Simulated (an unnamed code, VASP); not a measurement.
# Al14N13 (Al_N): VASP beside the unnamed code

One calculation is typed for both programs; each brings its own data sets. How far apart do they land? Of the first pair: The structure shown is the start of the unnamed-code relaxation below; VASP solves that cell, so the two are compared at the walk's first step.

Main program and level: unnamed code; plane waves, with VASP 6.6.1 beside it; r2SCAN.

## (1) Starting point

The cell holds 54 atoms: 28 Al and 26 N. Its edges and angles: a = 9.269 Å, b = 9.269 Å, c = 9.269 Å, α = 60.0°, β = 60.0°, γ = 60.0°. It derives from AlN (AlN (F-43m)). Nearest the centre at fractional (0.417, 0.417, 0.417): Al15 at 0.05 Å, Al16 at 1.85 Å, Al14 at 1.88 Å, Al24 at 1.91 Å, Al18 at 1.91 Å, N33 at 3.04 Å, N34 at 3.04 Å, N44 at 3.05 Å. The cell carries charge −2.

Structure file:

```
Al N
1.0
     0.00000    6.55419    6.55419
     6.55419    0.00000    6.55419
     6.55419    6.55419    0.00000
Al N
28 26
Direct
  0.99573 0.00616 0.99876
  0.00384 0.00310 0.33209
  0.00470 0.99516 0.66422
  0.99446 0.33827 0.00152
  0.00444 0.32780 0.33579
  0.00056 0.33823 0.66086
  0.00054 0.66725 0.00478
  0.00112 0.66108 0.33837
  0.00108 0.66412 0.66242
  0.33283 0.99637 0.99781
  0.32718 0.99980 0.33681
  0.33136 0.99684 0.67318
  0.33589 0.33795 0.99793
  0.33263 0.32953 0.33965
  0.42083 0.41089 0.41923
  0.33286 0.33356 0.66141
  0.32839 0.66465 0.00512
  0.32866 0.66930 0.33805
  0.33466 0.66161 0.67199
  0.66916 0.99348 0.00283
  0.66138 0.00387 0.33137
  0.67265 0.99944 0.66588
  0.66537 0.33215 0.99614
  0.66896 0.32684 0.33443
  0.66661 0.33939 0.66500
  0.67142 0.66176 0.99768
  0.66455 0.66342 0.33221
  0.66890 0.66372 0.66232
  0.08580 0.07822 0.08131
  0.08151 0.08977 0.41319
  0.08748 0.07872 0.74711
  0.08350 0.42151 0.08416
  0.08883 0.41779 0.41490
  0.08782 0.41936 0.74482
  0.08976 0.74643 0.08208
  0.08733 0.75352 0.41378
  0.08620 0.74562 0.74691
  0.41343 0.08493 0.07948
  0.41651 0.08938 0.41225
  0.41863 0.08068 0.75520
  0.41454 0.42100 0.08626
  0.41768 0.42176 0.74946
  0.41097 0.75404 0.08616
  0.41305 0.74653 0.41821
  0.42114 0.74618 0.75309
  0.74997 0.08943 0.07915
  0.75132 0.08038 0.42230
  0.74927 0.07877 0.75602
  0.75537 0.41296 0.08517
  0.74433 0.42175 0.41713
  0.74349 0.41817 0.75177
  0.75123 0.75557 0.08107
  0.74515 0.75567 0.41731
  0.74700 0.75108 0.74615
```

## (2) the unnamed code: relaxation, r2SCAN

The unnamed code runs on its PAW soft_1 files.

The two programs are compared at the cell with which this relaxation starts, whose forces are those of its first step.

input.yaml

```yaml
crystal:
  lattice:
    - [0.0, 2.18472995, 2.18472995]
    - [2.18472995, 0.0, 2.18472995]
    - [2.18472995, 2.18472995, 0.0]
  atoms:
    - { symbol: Al, position: [0.0, 0.0, 0.0] }
    - { symbol: "N", position: [0.25, 0.25, 0.25] }
  supercell: [3, 3, 3]
  defects: [{ substitution: { at: 27, symbol: Al } }]
total_charge: -2
basis:
  ecutwfc: 500
  xc_grid: 2
hamiltonian:
  xc: r2scan
  pseudopotentials: { kind: paw, paw: { folder: soft_1 } }
kpoints:
  mp_grid: { grid: [1, 1, 1], shift: [0.25, 0.25, 0.25] }
scf:
  occupations: { method: fixed }
  max_iter: 80
output:
  forces: true
  charged_corrections: { epsilon: 4.64, static_epsilon: 8.51 }
relax:
  f_tol: 0.02
  max_steps: 80
  random_displacement: { amplitude: 0.05, seed: 9921 }
checkpoint:
  write: "../qm2.relax.run"
  compress: false
  write_wavefunctions: true
  write_every: 100000
```

On the command line:

```bash
$ dft run input.yaml --threads 4 --pin off --max-ram 7536MiB --backend cpu --events-out ev --progress --plain --runs-dir out
```

Numbers of over 12 decimals in the logs are rounded to 6 here.

Output:

```text
Engine: dft, x86_64-unknown-linux-gnu
Pseudopotentials: kind: paw
Pseudopotential: Al, paw, valence charge 3, recommended cutoff 500 eV (meta_gga), soft_1/Al.paw
Pseudopotential: N, paw, valence charge 5, recommended cutoff 500 eV (meta_gga), soft_1/N.paw
Functional definition: r2SCAN
  parameter k0 = 0.174
  parameter k1 = 0.065
  parameter a1 = 4.9479
  exchange = r2scan_x(k0 = k0, k1 = k1, a1 = a1)
  correlation = r2scan_c
Crystal: 54 atoms, lattice volume = 563.102 Å³
Basis set: ecut = 500 eV, 14331 PW (Γ), exchange–correlation on 144×144×144 points (8 copies of the dense FFT grid, shifted against one another)
Bands: 162, of which v1, the nominal top of the filled ones, is band 108 counted from 1 (107 counted from 0)
Symmetry: 1 space group operations
k-points: 1
Non-local potential: Al, projectors of the file, l = 0: 2, l = 1: 2, l = 2: 1
Non-local potential: N, projectors of the file, l = 0: 2, l = 1: 2, l = 2: 1
PAW form: soft (Blöchl's): semilocal exchange-correlation on the pseudo side does not see the compensation charge
PAW frozen core: Al, regenerated for the run's functional (the file was generated under x = pbe(κ = 0.804, μ = 0.219515), c = pbe(β = 0.066725))
PAW frozen core: N, regenerated for the run's functional (the file was generated under x = pbe(κ = 0.804, μ = 0.219515), c = pbe(β = 0.066725))
PAW one-centre angular grid: Al, 302 points (default); XC on 160 Gauss nodes
PAW one-centre angular grid: N, 302 points (default); XC on 160 Gauss nodes
Initial density: superposition of atomic densities (chi_scale 0.1, normalization cell, long waves kept (reshape's long-wave potential 0.30 eV rms))
Initial wavefunctions: pseudopotential atomic-orbital guess
Functional: x = r2scan, c = r2scan; τ floored in thin density (d = 2e-4 eV/Å³)
SCF iter   1: F=—  HF=-25206.132085 eV  |F-HF|=—  |Δ(HF+E_count)|=         —  Δρ=1.23e-1  dr2=1.20e2  dr2_τ=1.30e1  ethr=3.10e-3  ⟨swp⟩=5.0  Hψ=539  notcnv=0  defer=51
preconditioner: auto → Resta (q_TF=auto, 2.326 Å⁻¹)  ε∞=3.4  [insulator: Δε(μ)=3.755 eV  Ē_g=14.856 eV  n_scr=112 (ndim 8)  ℏωp=23.0 eV  f_vac=0.000  ε∞_Penn≈3.4]
SCF iter   2: F=—  HF=-25178.309543 eV  |F-HF|=—  |Δ(HF+E_count)|=    2.78e1  Δρ=4.74e-2  dr2=1.37e1  dr2_τ=2.06e0  ethr=3.10e-3  ⟨swp⟩=4.0  Hψ=353  notcnv=0  defer=52
SCF iter   3: F=—  HF=-25179.171341 eV  |F-HF|=—  |Δ(HF+E_count)|=   8.62e-1  Δρ=2.09e-2  dr2=1.98e0  dr2_τ=1.35e-1  ethr=3.10e-3  ⟨swp⟩=3.0  Hψ=218  notcnv=0  defer=51
SCF iter   4: F=—  HF=-25179.318807 eV  |F-HF|=—  |Δ(HF+E_count)|=   1.47e-1  Δρ=3.97e-3  dr2=5.70e-2  dr2_τ=5.30e-3  ethr=9.17e-4  ⟨swp⟩=3.0  Hψ=268  notcnv=0  defer=51
SCF iter   5: F=—  HF=-25179.336022 eV  |F-HF|=—  |Δ(HF+E_count)|=   1.72e-2  Δρ=7.54e-4  dr2=3.28e-3  dr2_τ=3.94e-4  ethr=2.64e-5  ⟨swp⟩=3.0  Hψ=224  notcnv=0  defer=52
SCF iter   6: F=—  HF=-25179.335969 eV  |F-HF|=—  |Δ(HF+E_count)|=   5.24e-5  Δρ=3.81e-4  dr2=7.78e-4  dr2_τ=1.14e-4  ethr=1.52e-6  ⟨swp⟩=2.0  Hψ=271  notcnv=0  defer=52
SCF iter   7: F=—  HF=-25179.335914 eV  |F-HF|=—  |Δ(HF+E_count)|=   5.53e-5  Δρ=9.56e-5  dr2=5.47e-5  dr2_τ=2.32e-6  ethr=3.60e-7  ⟨swp⟩=2.0  Hψ=197  notcnv=0  defer=52
SCF iter   8: F=-25179.335918 eV  HF=-25179.335920 eV  |F-HF|=2.15e-6  |Δ(HF+E_count)|=   6.28e-6  Δρ=2.88e-5  dr2=4.93e-6  dr2_τ=3.89e-7  ethr=4.63e-9  ⟨swp⟩=4.0  Hψ=464  notcnv=0
SCF 1 converged in 8 iterations: F = -25179.335918 eV  dr2 = 4.93e-6
  greatest PAW one-centre occupation: 0.804 electrons in one spin orbital (limit 2), on the N atom at site 9 (counted from 0), in its partial waves of l = 0
relax step   1: F+E_penalty+E_count = -25179.33591801 eV  Δ(F+E_penalty+E_count) = +0.000e0 eV  max|allowed force component| = 7.051e0 eV/Å  Δτ_max = 0.0000 Å  (8 SCF iters, dr2 threshold 1.00e-5 eV, accepted)
Initial density: handed on by an earlier stage of this run
Initial wavefunctions: those handed on with the density
iter 1 solved again at ethr=4.09e-4 eV; its pass at ethr=3.10e-3 eV (dr2=8.84e-1 eV) is discarded
SCF iter   1: F=—  HF=-25185.543724 eV  |F-HF|=—  |Δ(HF+E_count)|=         —  Δρ=1.10e-2  dr2=8.92e-1  dr2_τ=1.72e0  ethr=4.09e-4  ⟨swp⟩=1.0  Hψ=578  notcnv=0  defer=51
preconditioner: auto → Resta (q_TF=auto, 2.326 Å⁻¹)  ε∞=3.7  [insulator: Δε(μ)=0.766 eV  Ē_g=13.993 eV  n_scr=112 (ndim 8)  ℏωp=23.0 eV  f_vac=0.000  ε∞_Penn≈3.7]
SCF iter   2: F=—  HF=-25185.551965 eV  |F-HF|=—  |Δ(HF+E_count)|=   8.24e-3  Δρ=5.76e-3  dr2=1.80e-1  dr2_τ=4.91e-3  ethr=4.09e-4  ⟨swp⟩=2.0  Hψ=195  notcnv=0  defer=52
SCF iter   3: F=—  HF=-25185.535003 eV  |F-HF|=—  |Δ(HF+E_count)|=   1.70e-2  Δρ=1.64e-3  dr2=1.40e-2  dr2_τ=1.80e-3  ethr=8.32e-5  ⟨swp⟩=3.0  Hψ=257  notcnv=0  defer=52
SCF iter   4: F=—  HF=-25185.534487 eV  |F-HF|=—  |Δ(HF+E_count)|=   5.16e-4  Δρ=5.05e-4  dr2=1.39e-3  dr2_τ=1.94e-4  ethr=6.48e-6  ⟨swp⟩=2.0  Hψ=213  notcnv=0  defer=52
[...]
atom  17  Al    -0.00361896     0.00133944    -0.00180113
  atom  18  N      0.00077753     0.00144939     0.00124150
  atom  19  Al     0.00524807     0.00109767    -0.00339452
  atom  20  N     -0.00423467     0.00020166     0.00081365
  atom  21  Al    -0.00058717    -0.00395220    -0.00338247
  atom  22  N      0.00366991     0.00392463     0.00699184
  atom  23  Al    -0.00368474    -0.00288154    -0.00425905
  atom  24  N     -0.00233743    -0.00157841     0.00794627
  atom  25  Al     0.00275606    -0.00273147    -0.00251985
  atom  26  N     -0.00344959    -0.00055124     0.00043554
  atom  27  Al     0.00637315     0.00574991     0.00117437
  atom  28  Al     0.01053778     0.00028617     0.00389347
  atom  29  Al    -0.00859838    -0.01288149     0.00020889
  atom  30  N      0.00161235     0.00495977     0.00218269
  atom  31  Al    -0.00078501     0.00332329    -0.00332015
  atom  32  N     -0.00104719    -0.00438038     0.00481794
  atom  33  Al     0.00052384     0.00057026    -0.00871138
  atom  34  N      0.00344395     0.00368535     0.00864484
  atom  35  Al    -0.00744491    -0.00492737    -0.00477635
  atom  36  N      0.00161675     0.00159171     0.00145798
  atom  37  Al    -0.00023677     0.00257037     0.00055736
  atom  38  N     -0.00046721     0.00115078    -0.00113643
  atom  39  Al    -0.00764657     0.00310054    -0.00570925
  atom  40  N      0.00781769    -0.01081741    -0.00151063
[...]
atom  47  Al     0.00146178     0.00078293     0.00239659
  atom  48  N     -0.00059751    -0.00199825    -0.00068440
  atom  49  Al     0.00122239     0.00305138    -0.00326763
  atom  50  N     -0.00081681    -0.00030974     0.00043225
  atom  51  Al    -0.00224246    -0.00138944    -0.00477403
  atom  52  N      0.00265189     0.00093166     0.00374408
  atom  53  Al    -0.00084622     0.00081832    -0.00001230
  atom  54  N      0.00054040    -0.00511726     0.00392701
  max |Σ_I F_I| component: 7.71e-3 eV/Å
--- Charged-cell corrections in eV (Makov–Payne, q = -2.000 e, ε = 8.510) ---
  F (periodic)     = -25186.735948  (uncorrected; the corrections below are reported, never added to it)
  E_corr1          = +1.183667  (monopole, q²α_M/2εL)
  F Makov-Payne    = -25185.552281  (F + E_corr1; no measured alignment; for a localised charge, not one spread in a band: unchecked)
  no potential alignment in this run, which stands beside a crystal: run the host's input off dft write-host-input, and read the two finished runs by dft place-levels (neither reads a slab, a wire or a sheet, whose cell leaves a vacuum)
--- Band table (eV) ---
  k-point 0: bands = [... 104 lower, 6.7161, 10.1997, 10.5048, 10.5086, 11.4510, 11.6818, 11.6837, 12.1271, ... 50 higher]
--- Relaxed structure (6 steps of the walk, 6 accepted, 0 SCFs on fresh bases) ---
  F+E_penalty+E_count = -25186.73594760 eV   max|allowed force component| = 1.275e-2 eV/Å
  atoms:
    - { symbol: Al, position: [7.825610127848605e-5, -2.4485316544518337e-5, -3.2600949927637194e-5] }
    - { symbol: N, position: [0.083995, 0.083682, 0.083804] }
    - { symbol: Al, position: [0.000839806, -0.000127554, 0.333151] }
    - { symbol: N, position: [0.084203, 0.083874, 0.415864] }
    - { symbol: Al, position: [3.724429120714623e-5, -6.937568842986641e-5, 0.666602] }
    - { symbol: N, position: [0.083257, 0.083211, 0.750494] }
    - { symbol: Al, position: [0.000606784, 0.333033, 0.000241383] }
    - { symbol: N, position: [0.084154, 0.415769, 0.083988] }
    - { symbol: Al, position: [0.000847338, 0.332959, 0.333053] }
    - { symbol: N, position: [0.073041, 0.416722, 0.416653] }
    - { symbol: Al, position: [0.0027642, 0.334023, 0.664759] }
    - { symbol: N, position: [0.071886, 0.416695, 0.762110] }
    - { symbol: Al, position: [7.014397586740939e-5, 0.666511, -3.606176084330892e-5] }
    - { symbol: N, position: [0.083283, 0.750480, 0.083168] }
    - { symbol: Al, position: [0.00262872, 0.664791, 0.334011] }
    - { symbol: N, position: [0.072179, 0.761676, 0.416736] }
    - { symbol: Al, position: [0.00234597, 0.664878, 0.664956] }
    - { symbol: N, position: [0.083146, 0.750295, 0.750328] }
    - { symbol: Al, position: [0.333334, -2.893411270094015e-5, 0.000546338] }
    - { symbol: N, position: [0.415975, 0.083886, 0.084065] }
    - { symbol: Al, position: [0.333265, 0.000234124, 0.333143] }
    - { symbol: N, position: [0.416800, 0.072577, 0.416753] }
    - { symbol: Al, position: [0.334107, 0.00268186, 0.664783] }
    - { symbol: N, position: [0.416801, 0.071307, 0.762494] }
    - { symbol: Al, position: [0.333226, 0.332994, 0.000607979] }
    - { symbol: N, position: [0.416756, 0.416778, 0.072854] }
    - { symbol: Al, position: [0.322278, 0.321937, 0.322069] }
    - { symbol: Al, position: [0.418552, 0.416412, 0.417922] }
    - { symbol: Al, position: [0.320627, 0.320137, 0.703479] }
    - { symbol: N, position: [0.416421, 0.416459, 0.761787] }
    - { symbol: Al, position: [0.334133, 0.664826, 0.00245829] }
    - { symbol: N, position: [0.416876, 0.761777, 0.071904] }
    - { symbol: Al, position: [0.320989, 0.702195, 0.320651] }
    - { symbol: N, position: [0.416522, 0.761345, 0.416489] }
    - { symbol: Al, position: [0.333969, 0.664575, 0.664658] }
    - { symbol: N, position: [0.416091, 0.750206, 0.750127] }
    - { symbol: Al, position: [0.666700, -4.7278915376813835e-5, -6.150959935213862e-5] }
    - { symbol: N, position: [0.750606, 0.083234, 0.083156] }
    - { symbol: Al, position: [0.664855, 0.00279141, 0.333995] }
    - { symbol: N, position: [0.762811, 0.071183, 0.416696] }
    - { symbol: Al, position: [0.664980, 0.00242747, 0.664808] }
    - { symbol: N, position: [0.750416, 0.083074, 0.750325] }
    - { symbol: Al, position: [0.664875, 0.334051, 0.00266576] }
    - { symbol: N, position: [0.762480, 0.416753, 0.071505] }
    - { symbol: Al, position: [0.703998, 0.320049, 0.320210] }
    - { symbol: N, position: [0.762048, 0.416390, 0.416271] }
    - { symbol: Al, position: [0.664597, 0.333869, 0.664421] }
    - { symbol: N, position: [0.750264, 0.415988, 0.750139] }
    - { symbol: Al, position: [0.665112, 0.664878, 0.00219372] }
    - { symbol: N, position: [0.750430, 0.750318, 0.083038] }
    - { symbol: Al, position: [0.664733, 0.664506, 0.333848] }
    - { symbol: N, position: [0.750241, 0.750205, 0.415947] }
    - { symbol: Al, position: [0.666469, 0.666363, 0.666312] }
    - { symbol: N, position: [0.750339, 0.750229, 0.750204] }
```

Wall time 3.3 min (4 threads of AMD EPYC 7571, shared host); peak memory 1.2 GiB.

(Part 1 of 3 ends here.)

[Lines on the potential files, build, host, timing and source positions are cut from VASP's logs without a mark.]

[Logs are printed without paths, hosts, clocks, repeated set-up lines and the standing remarks that a program may print on its own settings, such as how far it seeks lower states.]

[Hosts, paths, dates, database ids (printed as entryN), source tags and the programs' standing remarks are cut or masked in the printed files.]

[VASP runs that did not converge can be left out without a line of their own.]
